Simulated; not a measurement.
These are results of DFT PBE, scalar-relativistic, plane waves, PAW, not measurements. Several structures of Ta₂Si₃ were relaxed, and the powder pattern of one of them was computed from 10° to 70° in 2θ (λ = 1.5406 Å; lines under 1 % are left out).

Cu Kα1 powder pattern (kinematic, no thermal factors).
| 2θ (°) | relative intensity |
| --- | --- |
| 18.08 | 18 |
| 22.71 | 74 |
| 26.69 | 100 |
| 30.47 | 31 |
| 31.65 | 69 |
| 34.28 | 43 |
| 35.91 | 13 |
| 36.63 | 33 |
| 39.65 | 68 |
| 39.93 | 6 |
| 40.01 | 56 |
| 41.84 | 27 |
| 42.98 | 86 |
| 46.38 | 25 |
| 47.53 | 2 |
| 48.12 | 11 |
| 48.45 | 15 |
| 48.67 | 2 |
| 50.38 | 28 |
| 53.23 | 6 |
| 53.97 | 2 |
| 55.94 | 15 |
| 56.25 | 4 |
| 56.60 | 1 |
| 59.06 | 9 |
| 59.27 | 12 |
| 60.57 | 18 |
| 60.73 | 22 |
| 61.08 | 12 |
| 61.20 | 13 |
| 62.50 | 16 |
| 63.41 | 5 |
| 63.75 | 3 |
| 63.89 | 14 |
| 66.10 | 6 |
| 66.14 | 3 |
| 66.69 | 17 |
| 67.35 | 4 |
| 67.50 | 13 |
| 68.12 | 13 |

Question: Which structure gives it?
A.

```
Ta Si
1.0
     5.15381    0.00000    0.00000
    -2.57690    4.46333    0.00000
     0.00000    0.00000    4.33239
Ta Si
2 3
Direct
  0.33333 0.66667 0.50000
  0.66667 0.33333 0.50000
  0.50000 0.00000 0.00000
  0.00000 0.50000 0.00000
  0.50000 0.50000 0.00000
```

B.

```
Ta Si
1.0
     3.37596    0.00000    0.00000
     0.00000    4.96789    0.00000
    -1.27569    0.00000    9.58386
Ta Si
4 6
Cartesian
  2.5352 3.7259 3.5895
  -0.4406 1.2420 9.1963
  -0.4349 1.2420 5.9944
  2.5409 3.7259 0.3875
  1.3311 1.2420 4.0085
  1.2414 4.9425 7.6495
  0.7692 3.7259 5.5753
  0.8589 2.4585 1.9344
  1.2414 2.5094 7.6495
  0.8589 0.0254 1.9344
```

C.

```
Ta Si
1.0
     4.54921   -1.80972    0.00000
     4.54921    1.80972    0.00000
    -1.63961    0.00000    4.90255
Ta Si
2 3
Direct
  0.37812 0.37812 0.20640
  0.62188 0.62188 0.79360
  0.00000 0.00000 0.00000
  0.31123 0.31123 0.66386
  0.68877 0.68877 0.33614
```

D.

```
Ta Si
1.0
     5.17470    0.00000    0.00000
    -2.58735    4.48142    0.00000
     0.00000    0.00000    3.71635
Ta Si
2 3
Direct
  0.33333 0.66667 0.00000
  0.66667 0.33333 0.00000
  0.28096 0.28096 0.50000
  0.71904 0.00000 0.50000
  0.00000 0.71904 0.50000
```

Answer: C. Its strongest line, at 2θ = 26.69°, has d = λ/(2 sin θ) = 3.338 Å and is the (1 1 0) reflection of the conventional C2/m cell with a = 9.098 Å, b = 3.619 Å, c = 5.169 Å, β = 108.5°. The others have their strongest lines at 40.7° (A); 32.2° (B); 42.5° (D).

The cells needn't be stable.
